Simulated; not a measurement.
The calculation used DFT PBE, scalar-relativistic, plane waves, PAW. Cutoff 420 eV, Γ-centred meshes of about 0.25 Å⁻¹ or finer for metals and 0.3 Å⁻¹ for insulators (2π included), Gaussian smearing. No spin polarisation.

Relaxed structures of ZrTa3N4, with energies over the first row. Coordination counts N atoms around Ta and Zr (those within 1.25 times the shortest such distance or 1.15 times the sum of covalent radii).

```csv
#,form,sites,V (Å³/atom),coordination,ΔE (meV/atom)
1,P-6m2,"Zr 1a; Ta 1b, 2g; N 2h, 2h",11.2,"Zr 6, Ta 6",0
2,P-3m1,"Zr 1a; Ta 1b, 2c; N 2d, 2d",11.3,"Zr 6, Ta 6",83
3,R-3m,"Zr 3a; Ta 6c, 3b; N 6c, 6c",11.1,"Zr 6, Ta 6",102
4,Pmmm,"Zr 1a; Ta 2t, 1c; N 1g, 2s, 1e",11.1,"Zr 6, Ta 6",112
5,I4/mmm,"Zr 2a; Ta 4d, 2b; N 4e, 4c",11.1,"Zr 6, Ta 6",119
```

A further structure, relaxed alike:

```
Zr Ta N
1.0
     5.98846    0.00000    0.00000
    -2.99423    5.18616    0.00000
     0.00000    0.00000    2.90072
Zr Ta N
1 3 4
Direct
  0.00000 0.00000 0.00000
  0.49853 0.99705 0.00000
  0.00295 0.50147 0.00000
  0.49853 0.50147 0.00000
  0.17266 0.82734 0.50000
  0.65468 0.82734 0.50000
  0.66667 0.33333 0.50000
  0.17266 0.34532 0.50000
```

Question: Place it among the others.

Answer: It falls between rows 1 and 2, 19 meV/atom above row 1, with space group P-6m2 (No. 187) and 11.3 Å³/atom. Counting N atoms around Ta and Zr, this cell and row 1 both have Zr 6, Ta 6. Zr has 6 N at 2.30 Å, 2 Zr at 2.90 Å and 6 Ta at 2.99 Å; around Ta lie 6 N at 2.23–2.27 Å, 6 Ta at 2.90–3.02 Å and 2 Zr at 2.99 Å; N on a site of symmetry mm2 has 4 Ta at 2.23 Å and 2 Zr at 2.30 Å; N on a site of symmetry -6m2 is surrounded by 6 Ta at 2.27 Å.

For metals, differences of a few meV/atom aren't resolved. Spin–orbit coupling, which can matter for Ta, is left out. Trial moments fell under 0.15 μB along the way in P-6m2, P-3m1, R-3m, Pmmm and I4/mmm; another start might hold them. With atoms moved at random, row 1 and the further cell came back. Row 2, row 3, row 4 and row 5 had no clear such test and can be saddle points.

Wall times, where recorded: PBE single point (12 runs, 8 atoms), 12 to 28 s each on one thread; PBE cell relaxation (6 runs, 8 atoms), 67 s to 5 min each on one thread; PBE phonon run, 19 min on 3 threads. They ran on Intel Xeon Platinum 8259CL (Skylake/Cascade Lake). Launch command of the longest: `dft run input.yaml --threads 3 --pin off --max-ram 7680MiB --backend cpu --events-out ev --progress --plain --runs-dir out`. Each time covers all that its run computed. The hosts were shared, so the times are rough. The program was a development build.
